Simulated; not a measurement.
Theory: DFT PBE, scalar-relativistic, plane waves, PAW. All cells share a 420 eV cutoff and Γ-centred k meshes spaced at most about 0.3 Å⁻¹ (2π included). No spin polarisation in the final relaxations.

These are static total energies at zero pressure. All come from trial cells, and lower structures may exist.

Question: These unrelaxed guesses for Zn₂CdSe₃ are each relaxed within their symmetry. Order them by the energy at which they end, lowest first.
A.

```cif
data_structure
_symmetry_space_group_name_H-M 'P6_3mc'
_symmetry_Int_Tables_number 186
_cell_length_a 4.0230
_cell_length_b 4.0230
_cell_length_c 19.7034
_cell_angle_alpha 90.000
_cell_angle_beta 90.000
_cell_angle_gamma 120.000
_cell_volume 276.17
loop_
_atom_site_label
_atom_site_type_symbol
_atom_site_symmetry_multiplicity
_atom_site_Wyckoff_symbol
_atom_site_fract_x
_atom_site_fract_y
_atom_site_fract_z
_atom_site_occupancy
Zn1 Zn 2 b 0.33333 0.66667 0.00000 1
Zn2 Zn 2 b 0.33333 0.66667 0.33333 1
Cd1 Cd 2 b 0.33333 0.66667 0.66667 1
Se1 Se 2 b 0.33333 0.66667 0.12833 1
Se2 Se 2 b 0.33333 0.66667 0.46167 1
Se3 Se 2 b 0.33333 0.66667 0.79500 1
```

B.

```cif
data_structure
_symmetry_space_group_name_H-M 'I-4m2'
_symmetry_Int_Tables_number 119
_cell_length_a 4.0227
_cell_length_b 4.0227
_cell_length_c 17.0667
_cell_angle_alpha 90.000
_cell_angle_beta 90.000
_cell_angle_gamma 90.000
_cell_volume 276.17
loop_
_atom_site_label
_atom_site_type_symbol
_atom_site_symmetry_multiplicity
_atom_site_Wyckoff_symbol
_atom_site_fract_x
_atom_site_fract_y
_atom_site_fract_z
_atom_site_occupancy
Zn1 Zn 4 e 0.50000 0.50000 0.33333 1
Cd1 Cd 2 b 0.50000 0.50000 0.00000 1
Se1 Se 4 f 0.50000 0.00000 0.41667 1
Se2 Se 2 c 0.00000 0.50000 0.25000 1
```

Answer: B (ends in I-4m2, 0 meV/atom), A (ends in P6_3mc, 15 meV/atom).

Cells relaxed within their symmetry can be saddle points. Some candidate types were left out of the draw beforehand, so a known form may be missing.

Cost: of two of the runs behind this (PBE cell relaxation; inputs of 6 to 12 atoms), the shorter took 4.2 min of wall time and the longer 9.9 min, on one thread of Intel Xeon at 2.5 GHz (Skylake/Cascade Lake). Launch command: `dft run input.yaml --threads 1 --pin off --max-ram 2560MiB --backend cpu --events-out ev --progress --plain --runs-dir out`. The hosts were shared with other jobs. The program was a development build.
